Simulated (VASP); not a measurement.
System: BaO (rock salt type, first atom moved by 0.06 Å along [111]), 2 atoms in the cell.

```yaml
crystal:
  lattice:
    - [0.00000, 2.79500, 2.79500]
    - [2.79500, 0.00000, 2.79500]
    - [2.79500, 2.79500, 0.00000]
  atoms:
    - { symbol: Ba, position: [0.00620, 0.00620, 0.00620] }
    - { symbol: O, position: [0.50000, 0.50000, 0.50000] }
```
Lattice in Å, positions in fractions of it.

Code and potentials: VASP, Ba_sv/O, 520 eV. Settings: k-mesh 4×4×4 Γ-centred; Fermi–Dirac smearing of 0.05 eV; no spin polarisation; no spin–orbit coupling. For HSE06: HFSCREEN = 0.208; HFRCUT = 0; PRECFOCK = Normal.

Plain PBE gives:

```yaml
Pressure: 0.99 GPa
Gap_on_the_mesh: 2.08 eV
```

| atom | Fx (eV/Å) | Fy (eV/Å) | Fz (eV/Å) |
| --- | --- | --- | --- |
| Ba1 | -0.016 | -0.016 | -0.016 |
| O2 | 0.016 | 0.016 | 0.016 |

**Question.** What changes under HSE06?

**Answer.** The pressure decreases by 1.71 GPa to -0.72 GPa; the gap rises by 1.27 eV to 3.35 eV; the forces move by 7 meV/Å (rms):

```tsv
atom	Fx (eV/Å)	Fy (eV/Å)	Fz (eV/Å)
Ba1	-0.020	-0.020	-0.020
O2	0.020	0.020	0.020
```

VASP prints the stress at a fixed plane-wave basis, so it holds the Pulay stress of this cutoff.

A gap read on the mesh is an upper bound of this method's gap, since the mesh can miss a band edge. The k-mesh is modest, so these values aren't fully converged in k. Spin–orbit coupling is left out; with heavy elements it can shift the gap and split levels by tenths of an eV. Potentials made with PBE were used with another functional (at least in: VASP, Ba_sv/O, 520 eV (HSE06)). Semilocal functionals give gaps that mostly lie well below measured ones.

Time and hardware: of two timed runs behind this (inputs of 2 atoms), the shorter took 6.7 s of wall time and the longer 5.5 min, on one MPI rank (processor not recorded). Launch command: `vasp_std`. The hosts were shared with other jobs, which can slow a run.
